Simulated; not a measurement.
Free-standing sheet of ZnS (a trial structure of the honeycomb type):

```
Zn S
1.0
     3.86988    0.00000    0.00000
    -1.93494    3.35142    0.00000
     0.00000    0.00000   28.00000
Zn S
1 1
Cartesian
  0.0000 2.2343 14.0009
  1.9349 1.1171 13.9991
```

Method: DFT PBE+D3(BJ), scalar-relativistic, plane waves, PAW. Plane waves to 420 eV, a k mesh through Γ of 9×9×1 on the computed 2-atom cell and Gaussian smearing (0.02 eV); no spin polarisation. No periodic images along c.

Without a field its gap is 2.60 eV.

Q: An external electric field is applied along +c with the atoms held. How do the gap, the energy and the largest force respond?

A:
| field (V/Å) | gap | ΔE (meV/cell) | largest force (eV/Å) |
| --- | --- | --- | --- |
| -0.20 | 2.59 eV | -3.6 | 0.045 |
| +0.10 | 2.60 eV | -1.0 | 0.021 |
| +0.20 | 2.59 eV | -3.8 | 0.043 |
| +0.35 | 2.59 eV | -11.4 | 0.076 |

Time and hardware: 5 timed runs behind this (PBE+D3(BJ) single point; inputs of 2 atoms) took 13 to 69 s of wall time each (median 14 s), on one thread (processor not recorded). The program was a development build.
